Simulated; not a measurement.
# TaN/SiC/TaN: conductance against the thickness of the layer, part 4 of 6

Aim: the conductance of TaN/SiC/TaN junctions as the barrier thickens. Both electrodes are TaN rock salt(111); the barrier is SiC wurtzite(0001) (whole bilayers). In the first transport cell, after relaxation, the nearest pair of electrode and barrier is Ta–C at 2.16 Å, along the normal, at the lower face and Ta–C at 2.63 Å, along the normal, at the upper one. All share a net of side 3.125 Å, which strains the lower electrode by +0.0 % and the barrier by +1.1 %, against typed lattice constants near PBE's. The first steps treat the bulk electrodes alone.

PBE DFT, plane waves, PAW files (the session's first sound run).

So far, transmission at the Fermi level (a spin, zone mean): step 4 (the open system: T(E)) 0.0417. Also channels of the lower lead: step 4 1.88.

### Step 5. Conductance, atomic planes in the barrier 4, gap between the electrodes 7.3 Å

Level of this step: PBE DFT, plane waves, PAW files; ballistic transmission by layer matching between semi-infinite leads.

System of this step: TaN/SiC/TaN. The cell holds 34 atoms: 16 Ta, 14 N, 2 C and 2 Si. Cell: a = 3.125 Å, b = 3.125 Å, c = 56.996 Å, α = 90.0°, β = 90.0°, γ = 120.0°. Regions: left electrode, 15 atoms (8 Ta and 7 N); barrier, 4 atoms (2 C and 2 Si); right electrode, 15 atoms (8 Ta and 7 N). Vacuum lies along c.

The conductance needs T(E) within ten thermal energies of the Fermi level, on steps under 1.5 kT, and a finer mesh (30×30), since the current can rest on few wavevectors.

input.yaml reads:

```yaml
crystal:
  lattice:
    - [3.125, 0.0, 0.0]
    - [-1.5625, 2.7063293868, 0.0]
    - [0.0, 0.0, 56.9958349335]
  atoms:
    - { symbol: Ta, position: [0.33333333, 0.66666667, 0.1228159919] }
    - { symbol: "N", position: [0.66666667, 0.33333333, 0.1451519317] }
    - { symbol: Ta, position: [0.0, 0.0, 0.1674878716] }
    - { symbol: "N", position: [0.33333333, 0.66666667, 0.1898238114] }
    - { symbol: Ta, position: [0.66666667, 0.33333333, 0.2121597513] }
    - { symbol: "N", position: [0.0, 0.0, 0.2344956912] }
    - { symbol: Ta, position: [0.33333333, 0.66666667, 0.256831631] }
    - { symbol: "N", position: [0.66666667, 0.33333333, 0.2791675709] }
    - { symbol: Ta, position: [0.0, 0.0, 0.3015035107] }
    - { symbol: "N", position: [0.33333333, 0.66666667, 0.3238394506] }
    - { symbol: Ta, position: [0.66666667, 0.33333333, 0.3461753905] }
    - { symbol: "N", position: [0.0, 0.0, 0.3685113303] }
    - { symbol: Ta, position: [0.33333333, 0.66666667, 0.3908472702] }
    - { symbol: "N", position: [0.66666667, 0.33333333, 0.41318321] }
    - { symbol: Ta, position: [0.0, 0.0, 0.436473552] }
    - { symbol: C, position: [0.0, 0.0, 0.4743916173] }
    - { symbol: Si, position: [0.33333333, 0.66666667, 0.4837454069] }
    - { symbol: C, position: [0.33333333, 0.66666667, 0.5183283772] }
    - { symbol: Si, position: [0.0, 0.0, 0.5286755238] }
    - { symbol: Ta, position: [0.33333333, 0.66666667, 0.5645517898] }
    - { symbol: "N", position: [0.66666667, 0.33333333, 0.58681679] }
    - { symbol: Ta, position: [0.0, 0.0, 0.6091527298] }
    - { symbol: "N", position: [0.33333333, 0.66666667, 0.6314886697] }
    - { symbol: Ta, position: [0.66666667, 0.33333333, 0.6538246095] }
    - { symbol: "N", position: [0.0, 0.0, 0.6761605494] }
    - { symbol: Ta, position: [0.33333333, 0.66666667, 0.6984964893] }
    - { symbol: "N", position: [0.66666667, 0.33333333, 0.7208324291] }
    - { symbol: Ta, position: [0.0, 0.0, 0.743168369] }
    - { symbol: "N", position: [0.33333333, 0.66666667, 0.7655043088] }
    - { symbol: Ta, position: [0.66666667, 0.33333333, 0.7878402487] }
    - { symbol: "N", position: [0.0, 0.0, 0.8101761886] }
    - { symbol: Ta, position: [0.33333333, 0.66666667, 0.8325121284] }
    - { symbol: "N", position: [0.66666667, 0.33333333, 0.8548480683] }
    - { symbol: Ta, position: [0.0, 0.0, 0.8771840081] }
kpoints:
  mp_grid: { grid: [12, 12, 1] }
scf:
  occupations: { method: fermi_dirac, width: 0.1 }
  max_iter: 150
hamiltonian:
  xc: pbe
output:
  transmission:
    kmesh: [30, 30]
    e_range: [-0.26, 0.27]
    de: 0.0375
    leads: [[6, 8], [26, 28]]
```

Run with:

```
$ dft run input.yaml --threads 4 --pin off --max-ram 12288MiB --backend cpu --events-out ev --progress --plain --runs-dir out
```

Numbers of over 12 decimals in the logs are rounded to 6 here.

The program printed:

```text
[...]
Crystal: 34 atoms, lattice volume = 482.030 Å³
Basis set: ecut = 420 eV, 9359 PW (Γ)
Bands: 181, of which v1, the nominal top of the filled ones, is band 147 counted from 1 (146 counted from 0)
Symmetry: 6 space group operations
[...]
k-points: 19 of 144 (time reversal used)
[...]
SCF iter   1: F=—  HF=-166086.987632 eV  |F-HF|=—  |Δ(HF+E_count)|=         —  Δρ=1.30e-2  dr2=8.03e1  ethr=1.77e-3  ⟨swp⟩=8.4  Hψ=16550  notcnv=0
[...]
SCF iter   9: F=-166086.421281 eV  HF=-166086.421281 eV  |F-HF|=1.73e-8  |Δ(HF+E_count)|=   1.68e-8  Δρ=8.40e-7  dr2=2.03e-8  ethr=3.40e-11  ⟨swp⟩=2.8  Hψ=6274  notcnv=0
SCF 1 converged in 9 iterations: F = -166086.421281 eV  dr2 = 2.03e-8
[...]
transmission: 404 of 4004 steps passed
transmission: 808 of 4004 steps passed
[...]
transmission: 4004 of 4004 steps passed
SCF converged after 9 iterations
Free energy (F): -166086.421281 eV
[...]
Internal energy: -166085.914620 eV  (E = F + TS)
E sigma→0 (E₀):  -166086.167951 eV
Entropy (-TS):   -0.506660 eV (-14.902 meV/atom)
Fermi energy:    14.735266 eV
[...]
--- Band table (eV; the first three rows and the last of 19) ---
  k-point 0: bands = [... 143 lower, 13.5053, 13.6620, 13.6620, 13.6938, 13.7407, 13.7407, 13.7912, 14.0734, ... 30 higher]
  k-point 1: bands = [... 143 lower, 13.5993, 13.7247, 13.7690, 13.8577, 13.9470, 13.9472, 14.0581, 14.1010, ... 30 higher]
  k-point 2: bands = [... 143 lower, 13.8781, 13.9144, 13.9348, 14.1784, 14.2574, 14.3359, 14.4139, 14.4618, ... 30 higher]
  k-point 18: bands = [... 143 lower, 14.4447, 14.4636, 14.5004, 14.7358, 14.8631, 14.8971, 15.1654, 15.1975, ... 30 higher]
--- Transmission ---
  basis      : 73 plane waves across, 44 finite elements along
  points     : 91, standing for a mesh of 30 x 30
  filling    : by the input's occupations and mesh, since the crystals that have channels conduct as metals do. If one of these is a semiconductor, that mesh has misplaced its level
[...]
filled         : 15.6 meV under the level at which it is neutral
    channels       : 1.846667e0 a spin
    conductance    : 1.6785e15 S/m² at 300 K; may be off by some 0.0 % by where its bands' edges are placed, 3.3 % from the k-mesh, 0.0 % from the distance to neutral
    slowest decay  : 0.0251 /Å at (0.3333, 0.3333)
[...]
filled         : 22.2 meV under the level at which it is neutral
    channels       : 1.846667e0 a spin
[...]
slowest decay  : 0.0243 /Å at (0.3333, 0.3333)
  junction   : crystal 0 to crystal 1, 17.06 to 39.69 Å
    transmission   : 1.365398e-1 a spin
    conductance    : 1.3453e14 S/m² at 300 K (1.5314e14 on every other point, 1.3805e14 on every other energy)
    error estimate : 2.6 % from the energy spacing and 1.8 % from band edges of the leads and from resonances (wavevectors taken as independent; lower de), 9.5 % from the k-mesh, 42.2 % from the steps of its leads' Hamiltonians or their offsets (lay more layers), 6.5 % from the distance to neutral
    resistance     : 6.8374e-3 Ω µm² beyond half of each lead's own
```

Elapsed: 3.3 min, on 4 threads of Arm Neoverse V1, shared host; peak memory 2.6 GiB; 12 min of CPU time.

Numbers from this step:

```yaml
free_energy: -166086.4213 eV
fermi_energy: 14.74 eV
transmission_at_the_fermi_level_a_spin_zone_mean: 0.1365
channels_of_the_lower_lead: 1.847
channels_of_the_upper_lead: 1.847
potential_step_in_the_lower_lead: 21.8 meV
ballistic_conductance_of_the_lower_lead: 1.68e15 S/m²
potential_step_in_the_upper_lead: 17.8 meV
ballistic_conductance_of_the_upper_lead: 1.68e15 S/m²
junction_conductance: 1.35e14 S/m²
error_estimates_by_source_in_the_log_s_order: 2.6, 1.8, 9.5, 42.2, 6.5 %
resistance_area_product_beyond_the_leads: 0.006837 Ω um²
```

One spin. Table of transmission, zone mean by energy, zero at the Fermi level:

| energy (eV) | transmission, zone mean |
| --- | --- |
| -0.260 | 0.169 |
| -0.223 | 0.175 |
| -0.185 | 0.196 |
| -0.147 | 0.220 |
| -0.110 | 0.225 |
| -0.072 | 0.213 |
| -0.035 | 0.164 |
| 0.003 | 0.137 |
| 0.040 | 0.121 |
| 0.077 | 0.125 |
| 0.115 | 0.126 |
| 0.152 | 0.127 |
| 0.190 | 0.116 |
| 0.228 | 0.112 |
| 0.265 | 0.115 |

One spin. The open channels, zone mean by energy, zero at the Fermi level:

| energy (eV) | lower lead | upper lead |
| --- | --- | --- |
| -0.260 | 1.83 | 1.81 |
| -0.223 | 1.84 | 1.84 |
| -0.185 | 1.87 | 1.87 |
| -0.147 | 1.83 | 1.87 |
| -0.110 | 1.88 | 1.88 |
| -0.072 | 1.81 | 1.82 |
| -0.035 | 1.83 | 1.79 |
| 0.003 | 1.85 | 1.85 |
| 0.040 | 1.86 | 1.82 |
| 0.077 | 1.81 | 1.82 |
| 0.115 | 1.82 | 1.80 |
| 0.152 | 1.88 | 1.81 |
| 0.190 | 1.86 | 1.88 |
| 0.228 | 1.86 | 1.84 |
| 0.265 | 1.87 | 1.86 |

Transmission over k1 and k2. At 0.0025 eV from the Fermi level.

Ten even steps from '_' (0.000) to '@' (0.327), each cell a mean:
```
==****==..@@##%%******@@----****++--..__--**##%%%%++++____::
::==**++--@@**##++++%%%%****==**++--..____==++##%%**++..____
__::--====++__++**==--++==::--====--..__--++++==**++====++--
@@%%@@##::::__--==--::--==--..::::**##@@%%****##**..++##****
%%##%%++--::..::::::::::::::::....::==%%**%%%%%%%%**==##%%%%
@@@@..@@++==--::::............::::--==++%%::##@@%%++++++++%%
%%##--@@::----..........____........::--::**==%%####++..==++
--%%@@%%==--::..........____..........::::--**##%%@@..____..
..::%%======--....____....::::....____....::==++--@@........
======**::::--..........::::----::..__......::--__**--======
++****++==--__::::........::------::........::::__====++##**
====++++--++__--::..........::----::::........::--..--++==++
::::::::..@@::====::....____..::::::....____....--==::****::
__________@@%%**++--::..........................----++**@@##
@@==::..++%%**%%**==::--::........____..........--::::@@++**
%%##++==++++%%@@++--**====::::::....__......::::--====@@__@@
@@%%##**==**%%@@@@######==--::::::....::....::::::--==##**%%
%%##**##++--**##**####@@**--......------::------__....++@@##
--==**++==--++==++****----======::..++==::::++==__====++++--
..____::++**####++--____..--++**==##==##%%######==%%--++++--
==::____++++%%%%****::__..--++##++--++@@**====%%%%@@..==****
++==::__..%%##@@@@##%%__..--++++++--..::%%%%@@@@##@@__..==++
```
Columns: k1 (b1) from -0.5 to 0.467; rows upwards: k2 (b2) from -0.5 to 0.467.

G = 1.3e14 S/m² (1/G = 0.00743 Ω µm²). The largest error estimate is 42 %, from the leads' potential steps. In the worse lead the potential repeats within 22 meV, which the program lets pass, though it still puts 42 % of error on the junction's conductance through them. By hand, Landauer's formula with T at one energy: G = (e²/h) ΣT / A = 3.874e-5 S × 0.273 / 8.457 Å² = 1.3e14 S/m², with T summed over both spins. The printed value averages T over the Fermi window and is 1.1 times this.

### Step 6. Conductance on a fine mesh, 38 atoms

System of this step: TaN/SiC/TaN. The cell holds 38 atoms: 16 Ta, 14 N, 4 C and 4 Si. Its edges and angles: a = 3.125 Å, b = 3.125 Å, c = 62.042 Å, α = 90.0°, β = 90.0°, γ = 120.0°. Regions: left electrode, 15 atoms (8 Ta and 7 N); barrier, 8 atoms (4 C and 4 Si); right electrode, 15 atoms (8 Ta and 7 N). Vacuum lies along c.

Barrier layers are added or taken out in the middle, and the relaxed faces stay.

input.yaml reads:

```yaml
crystal:
  lattice:
    - [3.125, 0.0, 0.0]
    - [-1.5625, 2.7063293868, 0.0]
    - [0.0, 0.0, 62.0424722372]
  atoms:
    - { symbol: Ta, position: [0.33333333, 0.66666667, 0.112825936] }
    - { symbol: "N", position: [0.66666667, 0.33333333, 0.1333450335] }
    - { symbol: Ta, position: [0.0, 0.0, 0.1538641311] }
    - { symbol: "N", position: [0.33333333, 0.66666667, 0.1743832287] }
    - { symbol: Ta, position: [0.66666667, 0.33333333, 0.1949023262] }
    - { symbol: "N", position: [0.0, 0.0, 0.2154214238] }
    - { symbol: Ta, position: [0.33333333, 0.66666667, 0.2359405214] }
    - { symbol: "N", position: [0.66666667, 0.33333333, 0.256459619] }
    - { symbol: Ta, position: [0.0, 0.0, 0.2769787165] }
    - { symbol: "N", position: [0.33333333, 0.66666667, 0.2974978141] }
    - { symbol: Ta, position: [0.66666667, 0.33333333, 0.3180169117] }
    - { symbol: "N", position: [0.0, 0.0, 0.3385360092] }
    - { symbol: Ta, position: [0.33333333, 0.66666667, 0.3590551068] }
    - { symbol: "N", position: [0.66666667, 0.33333333, 0.3795742044] }
    - { symbol: Ta, position: [0.0, 0.0, 0.4009700714] }
    - { symbol: C, position: [0.0, 0.0, 0.4358038186] }
    - { symbol: Si, position: [0.33333333, 0.66666667, 0.4443967555] }
    - { symbol: C, position: [0.33333333, 0.66666667, 0.4761666898] }
    - { symbol: Si, position: [0.0, 0.0, 0.4852856055] }
    - { symbol: C, position: [0.0, 0.0, 0.5168713403] }
    - { symbol: Si, position: [0.33333333, 0.66666667, 0.5259893873] }
    - { symbol: C, position: [0.33333333, 0.66666667, 0.5575083437] }
    - { symbol: Si, position: [0.0, 0.0, 0.5670138363] }
    - { symbol: Ta, position: [0.33333333, 0.66666667, 0.5999718674] }
    - { symbol: "N", position: [0.66666667, 0.33333333, 0.6204257956] }
    - { symbol: Ta, position: [0.0, 0.0, 0.6409448932] }
    - { symbol: "N", position: [0.33333333, 0.66666667, 0.6614639908] }
    - { symbol: Ta, position: [0.66666667, 0.33333333, 0.6819830883] }
    - { symbol: "N", position: [0.0, 0.0, 0.7025021859] }
    - { symbol: Ta, position: [0.33333333, 0.66666667, 0.7230212835] }
    - { symbol: "N", position: [0.66666667, 0.33333333, 0.743540381] }
    - { symbol: Ta, position: [0.0, 0.0, 0.7640594786] }
    - { symbol: "N", position: [0.33333333, 0.66666667, 0.7845785762] }
    - { symbol: Ta, position: [0.66666667, 0.33333333, 0.8050976738] }
    - { symbol: "N", position: [0.0, 0.0, 0.8256167713] }
    - { symbol: Ta, position: [0.33333333, 0.66666667, 0.8461358689] }
    - { symbol: "N", position: [0.66666667, 0.33333333, 0.8666549665] }
    - { symbol: Ta, position: [0.0, 0.0, 0.887174064] }
kpoints:
  mp_grid: { grid: [12, 12, 1] }
scf:
  occupations: { method: fermi_dirac, width: 0.1 }
  max_iter: 150
hamiltonian:
  xc: pbe
output:
  transmission:
    kmesh: [30, 30]
    e_range: [-0.26, 0.27]
    de: 0.0375
    leads: [[6, 8], [30, 32]]
```

The program printed:

```text
[...]
Crystal: 38 atoms, lattice volume = 524.711 Å³
Basis set: ecut = 420 eV, 10179 PW (Γ)
Bands: 193, of which v1, the nominal top of the filled ones, is band 155 counted from 1 (154 counted from 0)
Symmetry: 6 space group operations
[...]
k-points: 19 of 144 (time reversal used)
[...]
SCF iter   1: F=—  HF=-167861.111360 eV  |F-HF|=—  |Δ(HF+E_count)|=         —  Δρ=1.27e-2  dr2=8.67e1  ethr=1.77e-3  ⟨swp⟩=7.9  Hψ=17915  notcnv=0  defer=1
[...]
SCF iter  10: F=-167860.498452 eV  HF=-167860.498452 eV  |F-HF|=5.36e-9  |Δ(HF+E_count)|=   1.54e-9  Δρ=6.38e-7  dr2=6.27e-9  ethr=3.23e-11  ⟨swp⟩=14.1  Hψ=11188  notcnv=0
SCF 1 converged in 10 iterations: F = -167860.498452 eV  dr2 = 6.27e-9
[...]
transmission: 458 of 4550 steps passed
transmission: 912 of 4550 steps passed
[...]
transmission: 4550 of 4550 steps passed
SCF converged after 10 iterations
Free energy (F): -167860.498452 eV
[...]
Internal energy: -167859.987477 eV  (E = F + TS)
E sigma→0 (E₀):  -167860.242965 eV
Entropy (-TS):   -0.510975 eV (-13.447 meV/atom)
Fermi energy:    14.396529 eV
[...]
--- Band table (eV; the first three rows and the last of 19) ---
  k-point 0: bands = [... 151 lower, 13.1645, 13.3177, 13.3177, 13.3579, 13.4035, 13.4035, 13.4497, 13.7261, ... 34 higher]
  k-point 1: bands = [... 151 lower, 13.2650, 13.3843, 13.4287, 13.5113, 13.5961, 13.6076, 13.7193, 13.7521, ... 34 higher]
  k-point 2: bands = [... 151 lower, 13.5349, 13.5746, 13.5942, 13.8228, 13.9171, 13.9834, 14.0602, 14.1195, ... 34 higher]
  k-point 18: bands = [... 151 lower, 14.1078, 14.1296, 14.1608, 14.3933, 14.5053, 14.5229, 14.8312, 14.8629, ... 34 higher]
--- Transmission ---
  basis      : 73 plane waves across, 50 finite elements along
  points     : 91, standing for a mesh of 30 x 30
[...]
filled         : 15.0 meV under the level at which it is neutral
    channels       : 1.846667e0 a spin
[...]
slowest decay  : 0.0252 /Å at (0.3333, 0.3333)
[...]
filled         : 21.9 meV under the level at which it is neutral
    channels       : 1.846667e0 a spin
[...]
slowest decay  : 0.0244 /Å at (0.3333, 0.3333)
  junction   : crystal 0 to crystal 1, 17.06 to 44.73 Å
    transmission   : 1.806887e-2 a spin
[...]
resistance     : 5.7752e-2 Ω µm² beyond half of each lead's own
```

Wall time 4.1 min (4 threads); peak memory 2.9 GiB; 15 min of CPU time.

This step gave:

| Property | Result |
| --- | --- |
| free energy | -167860.4985 eV |
| Fermi energy | 14.40 eV |
| transmission at the Fermi level (a spin, zone mean) | 0.01807 |
| potential step in the lower lead | 21.6 meV |
| potential step in the upper lead | 18.4 meV |
| junction conductance | 1.71e13 S/m² |
| error estimates by source, in the log's order | 2.9, 0.5, 20.5, 46.1, 1.8 % |
| resistance-area product beyond the leads | 0.05775 Ω um² |

One spin. Table of transmission, zone mean by energy, zero at the Fermi level:

| energy (eV) | transmission, zone mean |
| --- | --- |
| -0.260 | 0.0145 |
| -0.223 | 0.0159 |
| -0.185 | 0.0173 |
| -0.147 | 0.0197 |
| -0.110 | 0.0204 |
| -0.072 | 0.0192 |
| -0.035 | 0.0202 |
| 0.003 | 0.0181 |
| 0.040 | 0.0178 |
| 0.077 | 0.0184 |
| 0.115 | 0.0150 |
| 0.152 | 0.00974 |
| 0.190 | 0.00994 |
| 0.228 | 0.00754 |
| 0.265 | 0.00668 |

One spin. Table of open channels, zone mean by energy, zero at the Fermi level:

| energy (eV) | lower lead | upper lead |
| --- | --- | --- |
| -0.260 | 1.83 | 1.81 |
| -0.223 | 1.84 | 1.84 |
| -0.185 | 1.87 | 1.87 |
| -0.147 | 1.83 | 1.87 |
| -0.110 | 1.88 | 1.88 |
| -0.072 | 1.81 | 1.82 |
| -0.035 | 1.83 | 1.79 |
| 0.003 | 1.85 | 1.85 |
| 0.040 | 1.85 | 1.82 |
| 0.077 | 1.81 | 1.82 |
| 0.115 | 1.82 | 1.80 |
| 0.152 | 1.88 | 1.82 |
| 0.190 | 1.86 | 1.88 |
| 0.228 | 1.86 | 1.84 |
| 0.265 | 1.87 | 1.86 |

Transmission over k1 and k2. At 0.0025 eV from the Fermi level.

Ten even steps from '_' (0.000) to '@' (0.352), each cell a mean:
```
______________________________________..==__________::==____
______..______________________________..@@..________..++++..
______________________________________..==::____________--::
::______________________________________::__________________
____________________________________________________________
____________________________________________________________
..________________________________________________..::==++..
..________________________________________________....==--::
____________________________________________________________
____________________________________________________________
______..______________________________________________..____
____________________________________________________________
____________________________________________________________
__....::__..________________________________________________
::..####::::________________________________________________
____......__________________________________________________
____________________________________________________________
..__________________..______________________________________
......____________..::______________________________________
__..##::..________..@@..______..______________________..____
______**::________..**..____________________________________
________..::________::..________________::________::________
```
Columns: k1 (b1) from -0.5 to 0.467; rows upwards: k2 (b2) from -0.5 to 0.467.

G = 1.7e13 S/m² (1/G = 0.0583 Ω µm²), 0.13 times the step before of this kind. The largest error estimate is 46 %, from the leads' potential steps. In the worse lead the potential repeats within 22 meV, which the program lets pass, though it still puts 46 % of error on the junction's conductance through them.

[end of part 4 of 6]

[Logs are printed without paths, hosts, clocks, repeated set-up lines and the standing remarks that a program may print on its own settings, such as how far it seeks lower states.]

[Hosts, paths, dates, database ids (printed as entryN), source tags and the programs' standing remarks are cut or masked in the printed files.]
